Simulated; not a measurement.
**Calculated O-17 NMR of the central transition for AlH3O3 at a changed volume**

Cell: an entry of the Crystallography Open Database (COD; perhaps a calculated or model structure), relaxed with PBE at fixed cell and then changed (volume scaled by 0.99).

```cif
data_AlH3O3
_symmetry_space_group_name_H-M 'P2_12_12_1'
_symmetry_Int_Tables_number 19
_cell_length_a 5.0466
_cell_length_b 5.1225
_cell_length_c 7.2313
_cell_angle_alpha 90.000
_cell_angle_beta 90.000
_cell_angle_gamma 90.000
loop_
_atom_site_label
_atom_site_type_symbol
_atom_site_symmetry_multiplicity
_atom_site_Wyckoff_symbol
_atom_site_fract_x
_atom_site_fract_y
_atom_site_fract_z
Al Al 4 a 0.7518 0.4997 0.0004
H5 H 4 a 0.4649 0.7975 0.2533
H9 H 4 a 0.2860 0.5417 0.5203
H13 H 4 a 0.9196 0.8310 0.2014
O17 O 4 a 0.3674 0.9631 0.2501
O21 O 4 a 0.9154 0.8217 0.4409
O25 O 4 a 0.9264 0.8193 0.0641
```

One atom of each set is listed.

All values are calculated (DFT, PBE, plane waves and PAW, scalar-relativistic, 420 eV cutoff, Γ-centred 4×4×3 k-points, Fermi–Dirac smearing 0.02 eV), not measured.

O-17 has I = 5/2 and Q = -25.58 mb (Pyykkö 2018); at 23.5 T its Larmor frequency is ν₀ = 135.7 MHz. Only the quadrupole interaction is simulated: positions count from each site's isotropic chemical shift, and J coupling is left out, as are shift anisotropy and dipolar coupling, which fast spinning averages.

Problem. What does the O-17 spectrum (fast magic-angle spinning) show for each site?

Solution. 

| site | first shell | C_Q (MHz) | η | P_Q (MHz) | δ_QIS (ppm) | breadth (kHz) |
| --- | --- | --- | --- | --- | --- | --- |
| O17 | 1 H at 0.98 Å, 2 Al at 1.91 Å; also 1 H at 1.91 Å | -6.34 | 0.83 | 7.04 | -16.2 | 4.95 |
| O21 | 1 H at 1.00 Å, 2 Al at 1.90–1.96 Å; also 1 H at 1.73 Å | -4.97 | 0.83 | 5.51 | -9.88 | 3.03 |
| O25 | 1 H at 1.00 Å, 2 Al at 1.92–1.94 Å; also 1 H at 1.68 Å | -5.41 | 0.84 | 6.02 | -11.8 | 3.61 |

δ_QIS = −(ν_Q²/30ν₀²)[I(I+1) − 3/4](1 + η²/3) × 10⁶ ppm with ν_Q = 3|C_Q|/[2I(2I−1)]; it falls as 1/B₀² in ppm, and the breadth as 1/B₀ in kHz.

Run time: the run behind this (28 atoms in its input) needed 34 s of wall time on one thread of Arm Neoverse V2, with a peak memory of 0.47 GiB. Launch command: `dft run input.yaml --threads 1 --pin off --max-ram 3072MiB --backend cpu --events-out ev --progress --plain --runs-dir out`. The host was shared, so the time is rough. The program was a development build.
